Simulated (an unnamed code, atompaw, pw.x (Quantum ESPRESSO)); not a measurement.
**antimony (Sb): does the PAW (atompaw) potential hold in the solid?**

```json
{
 "Element": "Sb (Z = 51)",
 "Generator": "atompaw 4.2.0.5",
 "Type": "PAW",
 "Functional": "PBEsol",
 "Relativity": "scalar-relativistic",
 "Frozen core": "[Kr]",
 "Valence charge": "15",
 "Reference configuration": "4d10 5s2 5p3",
 "Partial waves": "5s (bound): rc 2.95 bohr; 5s channel at -0.15 Ry: rc 2.95 bohr; 5p (bound): rc 2.60 bohr; 5p channel at 0.55 Ry: rc 2.60 bohr; 4d (bound): rc 1.80 bohr; 4d channel at 1.75 Ry: rc 1.80 bohr; 4f channel at 0.3 Ry: rc 2.95 bohr; 4f channel at 1.2 Ry: rc 2.95 bohr",
 "Local potential": "vpsmatchnc scheme with l = 4 at 1 Ry, radius 2.35 bohr",
 "Core correction": "smooth core density matched at 2.65 bohr",
 "Augmentation charge": "sinc compensation charge, radius 2.35 bohr; PAW radius 2.95 bohr; waves and projectors: custom rrkj gramschmidtortho"
}
```

Atomic tests: cutoffs needed: 45 Ry and 60 Ry (the cutoffs (Ry, on a coarse ladder) from which the occupation-weighted sum of valence levels, in a spherical-Bessel basis at the reference potential, stays within 10 and 1 mRy of its value at 400 Ry); ghost test: ghost state, extra bound levels that the all-electron valence spectrum of the same l lacks: s at -2256.4 eV; a true bound ghost makes a file unfit for plane-wave use (spherical-Bessel basis up to 400 Ry, 20 bohr box); lowest eigenvalue of the overlap operator: 0.00 (s channel).

Crystal test: bcc Sb in pw.x 7.5, no spin, 12³ k-points, Fermi–Dirac smearing 0.01 Ry, cutoffs 75/750 Ry. The lattice is a test structure that the element need not adopt, and mesh and smearing are coarse.

pw.x input:

```
&control
  calculation='scf', prefix='x', pseudo_dir='./', outdir='./tmp', tstress=.true., disk_io='none'
/
&system
  ibrav=0, nat=1, ntyp=1, ecutwfc=75, ecutrho=750, nbnd=15,
  occupations='smearing', smearing='fd', degauss=0.01
/
&electrons
  conv_thr=1e-09, mixing_beta=0.4, electron_maxstep=70
/
ATOMIC_SPECIES
Sb 1.0 Sb.UPF
CELL_PARAMETERS angstrom
  -1.86496266 1.86496266 1.86496266
  1.86496266 -1.86496266 1.86496266
  1.86496266 1.86496266 -1.86496266
ATOMIC_POSITIONS crystal
Sb 0.0000 0.0000 0.0000
K_POINTS automatic
12 12 12 0 0 0
```

```bash
pw.x < Sb.scf.in > Sb.scf.out
```

**Question.** How does the run end?

**Answer.** Failed: no self-consistency to 1e-9 Ry within 70 iterations. Note: ghost state, extra bound levels that the all-electron valence spectrum of the same l lacks: s at -2256.4 eV. A true bound ghost makes a file unfit for plane-wave use. The log shows:

```
     charge density cutoff     =     750.0000  Ry
     scf convergence threshold =      1.0E-09
     Exchange-correlation= SLA PW PSX PSC
     number of k points=    72  Fermi-Dirac smearing, width (Ry)=  0.0100
     iteration #  1     ecut=    75.00 Ry     beta= 0.40
     c_bands:  1 eigenvalues not converged
     c_bands:  1 eigenvalues not converged
     c_bands:  1 eigenvalues not converged
     c_bands:  1 eigenvalues not converged
     [... 4 repeated lines left out ...]
     negative rho (up, down):  6.533E-01 0.000E+00
     total energy              =    -263.35308463 Ry
     estimated scf accuracy    <     502.11364310 Ry
     iteration #  2     ecut=    75.00 Ry     beta= 0.40
     total energy              =    -495.12520685 Ry
     estimated scf accuracy    <     112.53719029 Ry
     iteration #  3     ecut=    75.00 Ry     beta= 0.40
     total energy              =    -488.08327638 Ry
     estimated scf accuracy    <      45.41394728 Ry
     iteration #  4     ecut=    75.00 Ry     beta= 0.40
     total energy              =    -475.88844927 Ry
     estimated scf accuracy    <      28.10974177 Ry
     [... 62 iterations left out ...]
     iteration # 67     ecut=    75.00 Ry     beta= 0.40
     total energy              =    -471.95033264 Ry
     estimated scf accuracy    <       3.34945126 Ry
     iteration # 68     ecut=    75.00 Ry     beta= 0.40
     total energy              =    -472.09955599 Ry
     estimated scf accuracy    <       2.57410177 Ry
     iteration # 69     ecut=    75.00 Ry     beta= 0.40
     total energy              =    -470.27691256 Ry
     estimated scf accuracy    <       2.86606444 Ry
     iteration # 70     ecut=    75.00 Ry     beta= 0.40
     [... 72 repeated lines left out ...]
     total energy              =     172.06434949 Ry
     estimated scf accuracy    <  278815.59573942 Ry
     convergence NOT achieved after  70 iterations: stopping
     Message from routine punch:
     Nothing written, as per user request (disk_io='none')
```
